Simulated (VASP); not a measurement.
Nb3B4:

```xyz
7
Lattice="4.3881 0.0000 0.0000 0.0000 4.3881 0.0000 0.0000 0.0000 4.3881" Properties=species:S:1:pos:R:3 pbc="T T T"
Nb    0.0000    0.0000    2.1940
Nb    2.1940    0.0000    0.0000
Nb    0.0000    2.1940    0.0000
B     3.1624    3.1624    3.1624
B     1.2256    1.2256    3.1624
B     1.2256    3.1624    1.2256
B     3.1624    1.2256    1.2256
```

The cell was built by a generator and needn't be a form met in nature.

The cell isn't the ideal one: species swapped into the Ge3As4 type (P-43m, No. 215).

* Program: VASP 6.6.1
* Task: relaxation of cell and atoms
* Functional: PBE
* Potentials or basis: VASP PAW PBE potentials, release 64 (Nb_sv, B)
* Cutoff: 600 eV
* k mesh: 4 × 4 × 4
* Occupations: gaussian, width 0.1 eV
* Spin: no spin polarisation

At the start: pressure 51.2 GPa; volume 12.07 Å³/atom.

**Question.** Where does the relaxation end?

**Answer.** Over 18 steps the energy falls by 1290.1 meV/atom and the volume is 12.19 Å³/atom (+1.0 %); space group P-43m (No. 215, to 0.05 Å).

The path:
```csv
step,energy change (eV),largest force (eV/Å),pressure (GPa),volume (Å³)
1,0.0000,4.6689,51.21,84.49
2,0.6902,1.0962,-27.90,140.99
3,-3.7717,1.0461,-6.43,106.88
4,-3.7953,1.2435,-4.02,105.19
5,-3.7961,1.3080,-3.22,104.66
6,-4.1923,1.5058,-3.76,101.80
7,-5.8829,2.6707,-4.80,93.52
8,-8.1328,4.2523,21.26,78.34
9,-7.4051,3.2788,-1.96,87.93
10,-8.7356,1.9839,4.86,83.04
11,-8.8681,0.0142,11.82,80.67
12,-8.8878,0.7127,9.57,81.34
13,-8.6269,3.4782,5.57,83.99
14,-8.9536,0.4010,7.77,82.19
15,-9.0285,0.1126,-1.17,85.77
16,-9.0307,0.0433,0.08,85.23
17,-9.0307,0.0513,-0.03,85.29
18,-9.0308,0.0054,-0.11,85.34
```

Final structure:
```
CELL_PARAMETERS angstrom
4.40261 0.00000 0.00000
0.00000 4.40261 0.00000
0.00000 0.00000 4.40261
ATOMIC_POSITIONS crystal
Nb 0.00000 0.00000 0.50000
Nb 0.50000 0.00000 0.00000
Nb 0.00000 0.50000 0.00000
B 0.63911 0.63911 0.63911
B 0.36089 0.36089 0.63911
B 0.36089 0.63911 0.36089
B 0.63911 0.36089 0.36089
```

Cost: the PBE cell relaxation behind this (7 atoms in its input) took 10 min on one MPI rank of AMD EPYC 7R43 (Zen 3). Launch command: `mpirun -np 1 vasp_std > vasp.out`. The host was shared with other jobs, which can slow a run.
